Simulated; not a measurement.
Structure search for TlSi2

Method: DFT PBE, scalar-relativistic, plane waves, PAW. All cells share a 420 eV cutoff and Γ-centred k meshes spaced at most about 0.3 Å⁻¹ (about 0.25 or finer for metals, 2π included). No spin polarisation.

The zero of energy is the elements' standard structures at the same level; no fitted shifts are applied.

Temperature and zero-point effects are left out. The comparison covers the computed candidates alone. Spin–orbit coupling, which can matter for Tl, is left out.

Invented guesses were relaxed alike, and ends that match in structure were merged. ΔE counts from the first row. Coordination counts Si atoms around Tl (those within 1.25 times the shortest such distance or 1.15 times the sum of covalent radii; a plus sign parts nearer from farther groups; the shortest distance is added where it is long for a bond; a slash parts the counts of unlike sites). The ends were matched against large subsets of the Crystallography Open Database and the Materials Project, so a missing match doesn't prove that a structure is unreported.

```json
{"#": "1", "reached from": "close-packed layers stacked ABA, repeated with a shift to B", "type and space group": "R3m (No. 160)", "atoms": "3", "Å³/atom": "24.5", "coordination": "Tl 7+3 from 3.3 Å", "ΔE (meV/atom)": "0", "gap on mesh (eV)": "0.00", "in databases": "no match"}
{"#": "2", "reached from": "cubic Laves (C15) type (Fd-3m)", "type and space group": "cubic Laves (C15), Fd-3m (No. 227)", "atoms": "6", "Å³/atom": "20.4", "coordination": "Tl 12 from 3.3 Å", "ΔE (meV/atom)": "280", "gap on mesh (eV)": "0.00", "in databases": "no match"}
{"#": "3", "reached from": "Fe2P type (P-62m)", "type and space group": "P-62m (No. 189)", "atoms": "9", "Å³/atom": "26.2", "coordination": "Tl 6 from 3.1 Å/9 from 3.1 Å", "ΔE (meV/atom)": "424", "gap on mesh (eV)": "0.00", "in databases": "no match"}
{"#": "4", "reached from": "fluorite type (Fm-3m)", "type and space group": "fluorite, Fm-3m (No. 225)", "atoms": "3", "Å³/atom": "24.8", "coordination": "Tl 8", "ΔE (meV/atom)": "729", "gap on mesh (eV)": "0.00", "in databases": "no match"}
```

The lowest: Space group R3m (No. 160), trigonal, a = 3.822 Å, c = 17.441 Å. Around Tl lie 7 Si at 3.31–3.35 Å, 6 Tl at 3.82 Å and 3 Si at 3.96 Å; around Si on its first site lie 3 Si at 2.34 Å and 4 Tl at 3.31–3.33 Å; around Si on its second site lie 3 Si at 2.34 Å, 3 Tl at 3.35 Å, 6 Si at 3.82 Å and 3 Tl at 3.96 Å. Its energy over the elements is +0.24 eV/atom. A positive value: parting into the elements would lower its energy. An observed structure of this formula, if there is one, may be missing.

```
CELL_PARAMETERS angstrom
1.91125 1.10346 5.81353
-1.91125 1.10346 5.81353
0.00000 -2.20692 5.81353
ATOMIC_POSITIONS crystal
Tl 0.78869 0.78869 0.78869
Si 0.97868 0.97868 0.97868
Si 0.26658 0.26658 0.26658
```

The second: Space group Fd-3m (No. 227), cubic, a = 7.878 Å. Tl has 12 Si at 3.27 Å and 4 Tl at 3.41 Å; around Si lie 6 Si at 2.79 Å and 6 Tl at 3.27 Å. Counting Si atoms around Tl, the first has Tl 7+3 from 3.3 Å and the second has Tl 12 from 3.3 Å. The first holds Si–Si nets (shortest 2.34 Å); in the second the shortest Si–Si distance is 2.79 Å, near bonding range too. Cells relaxed within their symmetry can be saddle points. Some structure types and database cells were kept out of the candidates from the start, so a known form may be missing.
